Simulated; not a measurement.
YN (honeycomb monolayer) at its r2SCAN geometry, run in a PAW code at 2 levels of theory. Non-magnetic throughout. Whether this structure exists isn't addressed.

The HSE06+SOC input:
```yaml
crystal:
  lattice:
    - [3.7954661971, 0.0, 0.0]
    - [-1.8977330985, 3.2869701459, 0.0]
    - [0.0, 0.0, 24.6]
  atoms:
    - { symbol: "Y", position: [0.3333333333, 0.6666666667, 0.3333333333] }
    - { symbol: "N", position: [0.6666666667, 0.3333333333, 0.3333333333] }
  periodic: [true, true, false]
kpoints:
  mp_grid: { grid: [6, 6, 1] }
  band_path:
    path:
      - [0.0, 0.0, 0.0]
      - [0.5, 0.0, 0.0]
      - [0.3333333333, 0.3333333333, 0.0]
      - [0.25, 0.375, 0.0]
    npoints: 1
hamiltonian:
  xc: hse06
scf:
  occupations: { method: fixed }
  n_extra_bands: 8
magnetization:
  noncollinear: true
  spin_orbit: true
output:
  eigenvalues: true
```

Main results, then, where recorded, the levels near the gap in eV from the Fermi energy (columns number the bands from 0), one row a point of the path (Γ, M, K, M–K (0.75)):
```
Crystal: 2 atoms, lattice volume = 306.899 Å³
Symmetry: 12 space group operations + 12 with time reversal
Magnetic group: BNS 187.210 (UNI 1440)
```
```
Basis set: ecut = 420 eV, 6071 PW (Γ)
Bands: 24, of which v1, the nominal top of the filled ones, is band 16 counted from 1 (15 counted from 0)
k-points: 7 of 36 (time reversal used)
Exchange kernel: α = 0.2500, screened, ω = 0.2079 Å⁻¹, Wigner–Seitz truncation, v(0) = 1046.5771 eV·Å³, q-mesh 6×6×1
hybrid outer 1: dexx = +9.000e-3 eV, tail = 1.05e-5 eV
hybrid outer 2: dexx = +2.717e-7 eV, tail = 8.12e-8 eV, Δε = 2.41e-3 eV
Free energy (F): -4235.676176 eV
Fermi energy:    -3.853669 eV
```
```tsv
band_6	band_7	band_8	band_9	band_10	band_11	band_12	band_13	band_14	band_15	band_16	band_17	band_18	band_19	band_20	band_21
-21.673	-21.673	-13.127	-13.127	-2.084	-2.084	-2.064	-2.064	-0.834	-0.834	1.755	1.755	3.440	3.440	4.046	4.046
-21.924	-21.924	-12.031	-12.031	-1.775	-1.775	-1.271	-1.271	-0.144	-0.144	4.070	4.070	5.035	5.035	5.088	5.088
-22.089	-21.971	-11.928	-11.778	-1.388	-1.365	-1.225	-1.220	-0.154	0.000	3.732	3.753	3.871	3.920	4.558	4.558
-22.073	-21.958	-11.950	-11.811	-1.476	-1.453	-1.230	-1.225	-0.143	-0.002	3.841	3.862	3.976	4.016	4.541	4.545
```

HSE06+SOC gives an indirect gap of 1.75 eV, from K to Γ; the least direct gap is 2.59 eV at Γ.

Question: In the first input these blocks are replaced (the band path and keys that only write files left aside):
```yaml
hamiltonian:
  xc: r2scan0
scf:
  occupations: { method: fixed }
  n_extra_bands: 4
output:
  forces: true
  stress: true
  eigenvalues: true
```
(magnetization left out)
What comes out?

Answer:
```
Basis set: ecut = 500 eV, 7661 PW (Γ)
Bands: 12, of which v1, the nominal top of the filled ones, is band 8 counted from 1 (7 counted from 0)
k-points: 7 of 36 (time reversal used)
Exchange kernel: α = 0.2500, full range, Wigner–Seitz truncation, v(0) = 17044.9334 eV·Å³, q-mesh 6×6×1
hybrid outer 1: dexx = +7.482e-3 eV, tail = 1.63e-5 eV
hybrid outer 2: dexx = +6.245e-7 eV, tail = 1.51e-8 eV, Δε = 3.78e-3 eV
Free energy (F): -4245.669164 eV
Fermi energy:    -4.443891 eV
--- 2D stress c σ (N/m, compression-positive) ---
       -0.513775       0.000000       0.000000
        0.000000      -0.513775       0.000000
        0.000000       0.000000       0.000000
  P = ½ c Tr σ = -0.5138 N/m
```
```tsv
band_3	band_4	band_5	band_6	band_7	band_8	band_9	band_10
-22.519	-13.576	-2.042	-2.042	-0.782	2.752	4.371	4.805
-22.646	-12.445	-1.720	-1.209	-0.067	5.199	6.113	6.195
-22.807	-12.261	-1.310	-1.158	0.000	4.835	4.993	5.732
-22.783	-12.290	-1.399	-1.163	0.004	4.946	5.097	5.708
```
With r2SCAN0 the valence top lies at M–K (0.75 of the way from M) and the conduction bottom at Γ, 2.75 eV higher; the smallest vertical gap, at Γ, is 3.53 eV. The mean in-plane stress is -0.5 N/m (compression positive), so r2SCAN0 would shrink the cell's area. (The program warns that its thresholds are loose for a hybrid's stress.)

Totals of different functionals, or with and without spin-orbit coupling, can't be compared.

Only the levels marked +SOC include spin-orbit coupling.

The meshes of the hybrids are coarse, so their gaps aren't converged to the digits shown.

Run times: 5 timed runs behind this (inputs of 2 atoms) needed 5.5 to 46 s of wall time each (median 39 s), on 2 threads of AMD EPYC 7R13 (Zen 3), plus one NVIDIA H100 GPU for 4 of the runs. Among them: r2SCAN relaxation, 14 s on one NVIDIA H100 GPU, with 2 threads; r2SCAN0 single point, 46 s on one NVIDIA H100 GPU, with 2 threads. The times give a sense of scale, and aren't a controlled comparison. The hosts were shared with other jobs. The program was a development build.
